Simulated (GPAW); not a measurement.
# CuO (Pm-3m) in GPAW: convergence with k mesh

Aim: find how far k mesh must go before the results for CuO settle, at r2SCAN. This setting moves, with any that are tied to it; all else stays.

Program: GPAW 26.7.0. These are calculated values, not measurements. Logs are shortened: lines on timing, memory, paths and dates and some standing lists are left out, and cuts for length are marked. The log counts tension as positive stress, the text compression.

### 1 The crystal as given

Symmetry: Pm-3m, No. 221, cubic system. The conventional cell has a = 2.553 Å, b = 2.553 Å, c = 2.553 Å, α = 90.00°, β = 90.00°, γ = 90.00°. Cu (site symmetry m-3m) has 8 O at 2.21 Å as nearest neighbours. Around O (site symmetry m-3m) lie 8 Cu at 2.21 Å.

Measurements of this composition are mostly on another form, of space group No. 15.

### 2 With k mesh 2 × 2 × 2

Input file run.py:

```python
from ase import Atoms
from ase.dft.bandgap import bandgap
from ase.io import write
from ase.units import GPa
from gpaw import GPAW, PW

atoms = Atoms(['Cu', 'O'],
              cell=[[2.55255061, 0.0, 0.0],
                    [0.0, 2.55255061, 0.0],
                    [0.0, 0.0, 2.55255061]],
              scaled_positions=[[0.0, 0.0, 0.0],
                                [0.5, 0.5, 0.5]],
              pbc=True)

calc = GPAW(mode=PW(800),
            xc='MGGA_X_R2SCAN+MGGA_C_R2SCAN',
            kpts={'size': (2, 2, 2), 'gamma': True},
            occupations={'name': 'fermi-dirac', 'width': 0.05},
            nbands=19,
            convergence={'density': 1e-05, 'energy': 1e-05},
            maxiter=100,
            txt='gpaw.txt')
atoms.calc = calc
energy = atoms.get_potential_energy()
forces = atoms.get_forces()
stress = atoms.get_stress()
calc.write('gs.gpw')
write('result.traj', atoms)
print(f'Energy: {energy:.6f} eV')
print('Forces (eV/A):')
print(forces.round(4))
print('Stress (GPa):', (stress / GPa).round(3))
print('Fermi level:', round(calc.get_fermi_level(), 4), 'eV')
print(f'Gap: {bandgap(calc)[0]:.4f} eV, direct: {bandgap(calc, direct=True)[0]:.4f} eV')
```

Potentials or basis: GPAW PAW data sets (gpaw-data 1.2.1), pw.

Run with:

```console
OMP_NUM_THREADS=1 python run.py
```

Run time: 15 s. Hardware: 1 thread of Intel Xeon Platinum 8259CL at 2.50GHz (Skylake/Cascade Lake), shared host; peak memory 0.22 GiB.

Results:

```
Free energy            : -14.8877 eV
Pressure               : 24.7 GPa
Band gap on the k mesh : none (metal or under the smearing width)
```

### 3 With k mesh 3 × 3 × 3

Edit run.py of step 2 so:

```diff
@@ -16,3 +16,3 @@
             xc='MGGA_X_R2SCAN+MGGA_C_R2SCAN',
-            kpts={'size': (2, 2, 2), 'gamma': True},
+            kpts={'size': (3, 3, 3), 'gamma': True},
             occupations={'name': 'fermi-dirac', 'width': 0.05},
```

Potentials or basis: GPAW PAW data sets (gpaw-data 1.2.1), pw.

Run with:

```console
OMP_NUM_THREADS=1 python run.py
```

Run time: 16 s. Hardware: 1 thread of Intel Xeon Platinum 8259CL at 2.50GHz (Skylake/Cascade Lake), shared host; peak memory 0.22 GiB.

What came out:

* Free energy: -15.7699 eV
* Pressure: 16.7 GPa
* Band gap on the k mesh: none (metal or under the smearing width)

### 4 With k mesh 4 × 4 × 4

Edit run.py of step 3 so:

```diff
@@ -16,3 +16,3 @@
             xc='MGGA_X_R2SCAN+MGGA_C_R2SCAN',
-            kpts={'size': (3, 3, 3), 'gamma': True},
+            kpts={'size': (4, 4, 4), 'gamma': True},
             occupations={'name': 'fermi-dirac', 'width': 0.05},
```

Run with:

```console
OMP_NUM_THREADS=1 python run.py
```

Wall time 24 s (1 thread of Intel Xeon Platinum 8259CL at 2.50GHz (Skylake/Cascade Lake), shared host); peak memory 0.22 GiB.

What came out:

```
Free energy            : -16.0462 eV
Pressure               : 13.6 GPa
Band gap on the k mesh : none (metal or under the smearing width)
```

### 5 With k mesh 5 × 5 × 5

Edit run.py of step 4 so:

```diff
@@ -16,3 +16,3 @@
             xc='MGGA_X_R2SCAN+MGGA_C_R2SCAN',
-            kpts={'size': (4, 4, 4), 'gamma': True},
+            kpts={'size': (5, 5, 5), 'gamma': True},
             occupations={'name': 'fermi-dirac', 'width': 0.05},
```

Run with:

```console
OMP_NUM_THREADS=1 python run.py
```

It took 33 s on 1 thread of Intel Xeon Platinum 8259CL at 2.50GHz (Skylake/Cascade Lake), shared host; peak memory 0.23 GiB.

Results (log left out):

- Free energy: -16.0147 eV
- Pressure: 14.5 GPa
- Band gap on the k mesh: none (metal or under the smearing width)

### 6 With k mesh 7 × 7 × 7

Edit run.py of step 5 so:

```diff
@@ -16,3 +16,3 @@
             xc='MGGA_X_R2SCAN+MGGA_C_R2SCAN',
-            kpts={'size': (5, 5, 5), 'gamma': True},
+            kpts={'size': (7, 7, 7), 'gamma': True},
             occupations={'name': 'fermi-dirac', 'width': 0.05},
```

Potentials or basis: GPAW PAW data sets (gpaw-data 1.2.1), pw.

Run with:

```console
OMP_NUM_THREADS=1 python run.py
```

It took 52 s on 1 thread of Intel Xeon Platinum 8259CL at 2.50GHz (Skylake/Cascade Lake), shared host; peak memory 0.23 GiB.

It converged, with:

| Property | Result |
| --- | --- |
| Free energy | -16.0360 eV |
| Pressure | 13.9 GPa |
| Band gap on the k mesh | none (metal or under the smearing width) |

### 7 With k mesh 8 × 8 × 8

Edit run.py of step 6 so:

```diff
@@ -16,3 +16,3 @@
             xc='MGGA_X_R2SCAN+MGGA_C_R2SCAN',
-            kpts={'size': (7, 7, 7), 'gamma': True},
+            kpts={'size': (8, 8, 8), 'gamma': True},
             occupations={'name': 'fermi-dirac', 'width': 0.05},
```

Run with:

```console
OMP_NUM_THREADS=1 python run.py
```

It took 78 s on 1 thread of Intel Xeon Platinum 8259CL at 2.50GHz (Skylake/Cascade Lake), shared host; peak memory 0.23 GiB.

Results (log left out):

| Item | Value |
| --- | --- |
| Free energy | -16.0268 eV |
| Pressure | 14.2 GPa |
| Band gap on the k mesh | none (metal or under the smearing width) |

### 8 With k mesh 9 × 9 × 9

Edit run.py of step 7 so:

```diff
@@ -16,3 +16,3 @@
             xc='MGGA_X_R2SCAN+MGGA_C_R2SCAN',
-            kpts={'size': (8, 8, 8), 'gamma': True},
+            kpts={'size': (9, 9, 9), 'gamma': True},
             occupations={'name': 'fermi-dirac', 'width': 0.05},
```

Run with:

```console
OMP_NUM_THREADS=1 python run.py
```

Wall time 86 s (1 thread of Intel Xeon Platinum 8259CL at 2.50GHz (Skylake/Cascade Lake), shared host); peak memory 0.23 GiB.

It converged, with:

```yaml
Free_energy: -16.0222 eV
Pressure: 14.3 GPa
Band_gap_on_the_k_mesh: none (metal or under the smearing width)
```

### 9 With k mesh 11 × 11 × 11

Edit run.py of step 8 so:

```diff
@@ -16,3 +16,3 @@
             xc='MGGA_X_R2SCAN+MGGA_C_R2SCAN',
-            kpts={'size': (9, 9, 9), 'gamma': True},
+            kpts={'size': (11, 11, 11), 'gamma': True},
             occupations={'name': 'fermi-dirac', 'width': 0.05},
```

Potentials or basis: GPAW PAW data sets (gpaw-data 1.2.1), pw.

Run with:

```console
OMP_NUM_THREADS=1 python run.py
```

It took 2.3 min on 1 thread of Intel Xeon Platinum 8259CL at 2.50GHz (Skylake/Cascade Lake), shared host; peak memory 0.24 GiB.

Results (log left out):

```yaml
Free_energy: -16.0239 eV
Pressure: 14.2 GPa
Band_gap_on_the_k_mesh: none (metal or under the smearing width)
```

### 10 With k mesh 14 × 14 × 14

Edit run.py of step 9 so:

```diff
@@ -16,3 +16,3 @@
             xc='MGGA_X_R2SCAN+MGGA_C_R2SCAN',
-            kpts={'size': (11, 11, 11), 'gamma': True},
+            kpts={'size': (14, 14, 14), 'gamma': True},
             occupations={'name': 'fermi-dirac', 'width': 0.05},
```

Potentials or basis: GPAW PAW data sets (gpaw-data 1.2.1), pw.

Run with:

```console
OMP_NUM_THREADS=1 python run.py
```

gpaw.txt:

```text
__  _  _
 | _ |_)|_||  |
 |__||  | ||/\| - 26.7.0

Input parameters:
  mode=PW(ecut=800.0),
  convergence={'density': 1e-05, 'energy': 1e-05},
  kpts=MonkhorstPack(size=(14, 14, 14), gamma=True),
  maxiter=100,
  nbands=19,
  occupations=Occupations(name='fermi-dirac', width=0.05),
  xc=XC(name='MGGA_X_R2SCAN+MGGA_C_R2SCAN')

Diagonalizing LCAO Hamiltonian
Converting LCAO to pw mode
   .-----.
  /|     |
 * |     |
 | .-O---.
 |/     /
 Cu----*

Atoms  # Å, Bohr magnetons
|   | symbol |        x |        y |        z |    initial magnetic moments |
|---|--------|----------|----------|----------|-----------------------------|
| 0 |     Cu | 0.000000 | 0.000000 | 0.000000 | ( 0.0000,  0.0000,  0.0000) |
| 1 |      O | 1.276275 | 1.276275 | 1.276275 | ( 0.0000,  0.0000,  0.0000) |

Unit cell  # Å
| periodic |        x |        y |        z |  lengths |    angles |
|----------|----------|----------|----------|----------|-----------|
|      yes | 2.552551 | 0.000000 | 0.000000 | 2.552551 | 90.000000 |
|      yes | 0.000000 | 2.552551 | 0.000000 | 2.552551 | 90.000000 |
|      yes | 0.000000 | 0.000000 | 2.552551 | 2.552551 | 90.000000 |

Number of symmetries: 48
Symmetry operations  # r_c * U_cc + t_c -> r_c
|    | kind |            matrix            |
|----|------|------------------------------|
|  0 |  E   |  1, 0, 0,  0, 1, 0,  0, 0, 1 |
|  1 |  σ   |  1, 0, 0,  0, 1, 0,  0, 0,-1 |
|  2 |  σ   |  1, 0, 0,  0, 0, 1,  0, 1, 0 |
|  3 |  C4  |  1, 0, 0,  0, 0, 1,  0,-1, 0 |
|  4 |  C4  |  1, 0, 0,  0, 0,-1,  0, 1, 0 |
|  5 |  σ   |  1, 0, 0,  0, 0,-1,  0,-1, 0 |
|  6 |  σ   |  1, 0, 0,  0,-1, 0,  0, 0, 1 |
|  7 |  C2  |  1, 0, 0,  0,-1, 0,  0, 0,-1 |
|  8 |  σ   |  0, 1, 0,  1, 0, 0,  0, 0, 1 |
|  9 |  C2  |  0, 1, 0,  1, 0, 0,  0, 0,-1 |
| 10 |  C3  |  0, 1, 0,  0, 0, 1,  1, 0, 0 |
| 11 |  S6  |  0, 1, 0,  0, 0, 1, -1, 0, 0 |
| 12 |  S6  |  0, 1, 0,  0, 0,-1,  1, 0, 0 |
| 13 |  C3  |  0, 1, 0,  0, 0,-1, -1, 0, 0 |
| 14 |  C4  |  0, 1, 0, -1, 0, 0,  0, 0, 1 |
| 15 |  S4  |  0, 1, 0, -1, 0, 0,  0, 0,-1 |
| 16 |  C3  |  0, 0, 1,  1, 0, 0,  0, 1, 0 |
| 17 |  S6  |  0, 0, 1,  1, 0, 0,  0,-1, 0 |
| 18 |  σ   |  0, 0, 1,  0, 1, 0,  1, 0, 0 |
| 19 |  C4  |  0, 0, 1,  0, 1, 0, -1, 0, 0 |
| 20 |  C2  |  0, 0, 1,  0,-1, 0,  1, 0, 0 |
| 21 |  S4  |  0, 0, 1,  0,-1, 0, -1, 0, 0 |
| 22 |  S6  |  0, 0, 1, -1, 0, 0,  0, 1, 0 |
| 23 |  C3  |  0, 0, 1, -1, 0, 0,  0,-1, 0 |
| 24 |  S6  |  0, 0,-1,  1, 0, 0,  0, 1, 0 |
| 25 |  C3  |  0, 0,-1,  1, 0, 0,  0,-1, 0 |
| 26 |  C4  |  0, 0,-1,  0, 1, 0,  1, 0, 0 |
| 27 |  σ   |  0, 0,-1,  0, 1, 0, -1, 0, 0 |
| 28 |  S4  |  0, 0,-1,  0,-1, 0,  1, 0, 0 |
| 29 |  C2  |  0, 0,-1,  0,-1, 0, -1, 0, 0 |
| 30 |  C3  |  0, 0,-1, -1, 0, 0,  0, 1, 0 |
| 31 |  S6  |  0, 0,-1, -1, 0, 0,  0,-1, 0 |
| 32 |  C4  |  0,-1, 0,  1, 0, 0,  0, 0, 1 |
| 33 |  S4  |  0,-1, 0,  1, 0, 0,  0, 0,-1 |
| 34 |  S6  |  0,-1, 0,  0, 0, 1,  1, 0, 0 |
| 35 |  C3  |  0,-1, 0,  0, 0, 1, -1, 0, 0 |
| 36 |  C3  |  0,-1, 0,  0, 0,-1,  1, 0, 0 |
| 37 |  S6  |  0,-1, 0,  0, 0,-1, -1, 0, 0 |
| 38 |  σ   |  0,-1, 0, -1, 0, 0,  0, 0, 1 |
| 39 |  C2  |  0,-1, 0, -1, 0, 0,  0, 0,-1 |
| 40 |  σ   | -1, 0, 0,  0, 1, 0,  0, 0, 1 |
| 41 |  C2  | -1, 0, 0,  0, 1, 0,  0, 0,-1 |
| 42 |  C2  | -1, 0, 0,  0, 0, 1,  0, 1, 0 |
| 43 |  S4  | -1, 0, 0,  0, 0, 1,  0,-1, 0 |
| 44 |  S4  | -1, 0, 0,  0, 0,-1,  0, 1, 0 |
| 45 |  C2  | -1, 0, 0,  0, 0,-1,  0,-1, 0 |
| 46 |  C2  | -1, 0, 0,  0,-1, 0,  0, 0, 1 |
| 47 |  i   | -1, 0, 0,  0,-1, 0,  0, 0,-1 |

BZ-sampling:
  Number of BZ points: 2744
  Number of IBZ points: 120

  Monkhorst-Pack size: [14, 14, 14]
  Monkhorst-Pack shift: [0.03571428571428571, 0.03571428571428571, 0.03571428571428571]

K-points  # in reciprocal-cell coordinates
|     |                                coordinates |     weight |
|-----|--------------------------------------------|------------|
|   0 | (  0.00000000,   0.00000000,   0.00000000) | 0.00036443 |
|   1 | (  0.07142857,   0.00000000,   0.00000000) | 0.00218659 |
|   2 | (  0.07142857,   0.07142857,   0.00000000) | 0.00437318 |
|   3 | (  0.07142857,   0.07142857,   0.07142857) | 0.00291545 |
|   4 | (  0.14285714,   0.00000000,   0.00000000) | 0.00218659 |
|   5 | (  0.14285714,   0.07142857,   0.00000000) | 0.00874636 |
|   6 | (  0.14285714,   0.07142857,   0.07142857) | 0.00874636 |
|   7 | (  0.14285714,   0.14285714,   0.00000000) | 0.00437318 |
|   8 | (  0.14285714,   0.14285714,   0.07142857) | 0.00874636 |
|   9 | (  0.14285714,   0.14285714,   0.14285714) | 0.00291545 |
| ... |                                            |            |
| 119 | (  0.50000000,   0.50000000,   0.50000000) | 0.00036443 |

Plane wave coefficients: 876
Cutoff: 800.0 eV

Spin-components: 1 (collinear spins)
Bands:           19
Projectors:      11
Spin-degeneracy: 2
Datatype:        complex128

Parallelization:
  kpt:    1
  domain: 1
  band:   1

Density:
  Valence electrons: 17.0
  Components: 1
  Grid points: [18 18 18]
  Charge: 0.0  # |e|

Potential:
  Grid points: [18 18 18]

species:
  Cu:
    name:    Copper
    Z:       29.0
    valence: 11
    core:    18
    charge:  0.0  # [|e|]
    compensation charges:
      type: gauss
      rc: 0.33  # [Å]
      lmax: 2
    cutoffs:
      filter: 2.06  # [Å]
      core: 2.43  # [Å]
    projectors
    | kind |    occ | energy [eV] | rcut [Å] |
    |------|--------|-------------|----------|
    |   4s |  1.000 |      -4.609 |    1.164 |
    |   4p |  0.000 |      -0.698 |    1.164 |
    |   3d | 10.000 |      -5.039 |    1.058 |
    |    s |        |      22.603 |    1.164 |
    |    p |        |      26.513 |    1.164 |
    |    d |        |      22.172 |    1.058 |

    Using partial waves for Cu as LCAO basis

  O:
    name:    Oxygen
    Z:       8.0
    valence: 6
    core:    2
    charge:  0.0  # [|e|]
    compensation charges:
      type: gauss
      rc: 0.21  # [Å]
      lmax: 2
    cutoffs:
      filter: 1.17  # [Å]
      core: 0.83  # [Å]
    projectors
    | kind |    occ | energy [eV] | rcut [Å] |
    |------|--------|-------------|----------|
    |   2s |  2.000 |     -23.961 |    0.688 |
    |   2p |  4.000 |      -9.029 |    0.598 |
    |    s |        |       3.251 |    0.688 |
    |    p |        |      18.182 |    0.598 |
    |    d |        |       0.000 |    0.619 |

    Using partial waves for O as LCAO basis

Reference energy: -47062.304142  # eV

eigensolver:
  PPCG
  Converge bands: occupied
  niter=2

density mixing:
  MSR1-Mixer
  Pratt-step length: 0.05
  Maximum mixing coefficient: 0.75
  Old densities: 10
  SVD Regularization: 0.005
  Good broyden scale: 1.0
  Trust region scale: 1.0
  Backstep threshold: 4.0
  History deletion threshold: 6.0
  Fourier metric: weight=20.0, sigma=0.015

occupation numbers:
  Fermi-Dirac:
    width: 0.0500  # eV

poisson solver:
  ecut: 6400.0  # eV

xc functional:
  name: MGGA_X_R2SCAN+MGGA_C_R2SCAN with 2 nearest neighbor stencil

convergence criteria:
- Maximum integral of absolute [dens]ity change: 1e-05 electrons / valence electron
- Maximum [total energy] change in last 3 cyles: 1e-05 eV / valence electron
- Maximum integral of absolute [eigenst]ate change: 4e-08 eV^2 / valence electron
maximum number of iterations: 100

SCF iterations
|iter     | |      energy | eigst |  dens |
|---------|-|-------------|-------|-------|
|iter:   1| |  -21.284038 | -0.07 |       |
|iter:   2| |  -17.317965 | -1.53 | -0.90 |
|iter:   3| |  -15.990578 | -1.86 | -0.99 |
|iter:   4| |  -16.010331 | -2.76 | -1.51 |
|iter:   5| |  -16.027394 | -2.92 | -1.67 |
|iter:   6| |  -16.013540 | -3.34 | -1.87 |
|iter:   7| |  -16.013762 | -4.81 | -3.07 |
|iter:   8| |  -16.013838 | -5.74 | -3.30 |
|iter:   9| |  -16.013813c| -6.96 | -3.55 |
|iter:  10| |  -16.013813c| -8.54c| -4.51 |
|iter:  11| |  -16.013814c| -8.97c| -4.81 |
|iter:  12| |  -16.013814c| -8.76c| -5.20c|

Converged in 12 steps
Energy contributions relative to reference atoms: (reference = -47062.304142)

Energy contributions:
  Kinetic:          17.093087
  Coulomb:         -15.873238
  Zero:              0.213646
  External:          0.000000
  Xc:              -17.436645
  Entropy:          -0.021326
  Spinorbit:         0.000000
  ----------------------------
  Free energy:     -16.024477
  Extrapolated:    -16.013814

dipole moment: (-5.424849, -5.424849, -5.424849)  # |e|*Ang

Fermi level: 8.422
Eigenvalues  # (at kpt = [0.000, 0.000, 0.000])
| band index |      eig [eV] | occ [0-2] |
|------------|---------------|-----------|
|          0 |       -12.734 |     2.000 |
|          1 |         4.679 |     2.000 |
|          2 |         4.679 |     2.000 |
|          3 |         6.203 |     2.000 |
|          4 |         6.203 |     2.000 |
|          5 |         6.203 |     2.000 |
[... 9 lines left out ...]
|         15 |        44.509 |     0.000 |
|         16 |        44.551 |     0.000 |
|        ... |               |           |
|         18 |        44.551 |     0.000 |

No gap
No difference between direct/indirect transitions

Forces  # eV/Ang
|        x |        y |       z |
|----------|----------|---------|
| -0.00000 | -0.00000 | 0.00000 |  # Cu   0
|  0.00000 |  0.00000 | 0.00000 |  # O    1

Stress tensor  # eV/Ang^3
|         x |         y |         z |
|-----------|-----------|-----------|
| -0.088637 |  0.000000 |  0.000000 |
|  0.000000 | -0.088637 |  0.000000 |
|  0.000000 |  0.000000 | -0.088637 |

# Writing to gs.gpw (mode='')
```

stdout:

```text
Energy: -16.013814 eV
Forces (eV/A):
[[-0. -0.  0.]
 [ 0.  0.  0.]]
Stress (GPa): [-14.201 -14.201 -14.201   0.      0.      0.   ]
Fermi level: 8.4221 eV
Gap: 0.0000 eV, direct: 0.0000 eV
```

Run time: 4.1 min. Hardware: 1 thread of Intel Xeon Platinum 8259CL at 2.50GHz (Skylake/Cascade Lake), shared host; peak memory 0.27 GiB.

What came out:

* Free energy: -16.0245 eV
* Pressure: 14.2 GPa
* Band gap on the k mesh: none (metal or under the smearing width)

### 11 Result

| k mesh | energy less the tightest run, at zero smearing (meV/atom) | pressure (GPa) | SCF cycles | CPU time (s) | peak memory (GiB) |
| --- | --- | --- | --- | --- | --- |
| 2 × 2 × 2 | 579.51 | 24.70 | 14 | 15 | 0.22 |
| 3 × 3 × 3 | 131.09 | 16.75 | 11 | 16 | 0.22 |
| 4 × 4 × 4 | -10.18 | 13.57 | 11 | 24 | 0.22 |
| 5 × 5 × 5 | 8.90 | 14.52 | 13 | 33 | 0.23 |
| 7 × 7 × 7 | -7.82 | 13.91 | 12 | 52 | 0.23 |
| 8 × 8 × 8 | -1.52 | 14.16 | 12 | 78 | 0.23 |
| 9 × 9 × 9 | 2.14 | 14.34 | 12 | 86 | 0.23 |
| 11 × 11 × 11 | 0.63 | 14.23 | 12 | 140 | 0.24 |
| 14 × 14 × 14 | 0.00 | 14.20 | 12 | 240 | 0.27 |

Against the tightest run, the energy stays within 1 meV/atom from 11 × 11 × 11 on; the pressure stays within 0.1 GPa from 11 × 11 × 11 on. Meshes of other sizes hit other points, so gaps and Fermi surfaces needn't settle smoothly. The tightest run that finished is the yardstick and may itself not be fully converged.

Caveats: with this Cu data set, volumes or pressures lay over 1.5 % or 2 GPa off other programs in two to four cells of ten; the PAW data sets were made with another functional, which shifts forces and pressure a little; an odd number of electrons without spin polarisation forces a metal; a magnetic or distorted state may lie lower; the run has no spin polarisation; semilocal functionals often make such compounds metallic where correlation or magnetic order opens a gap, which also shifts bond lengths.
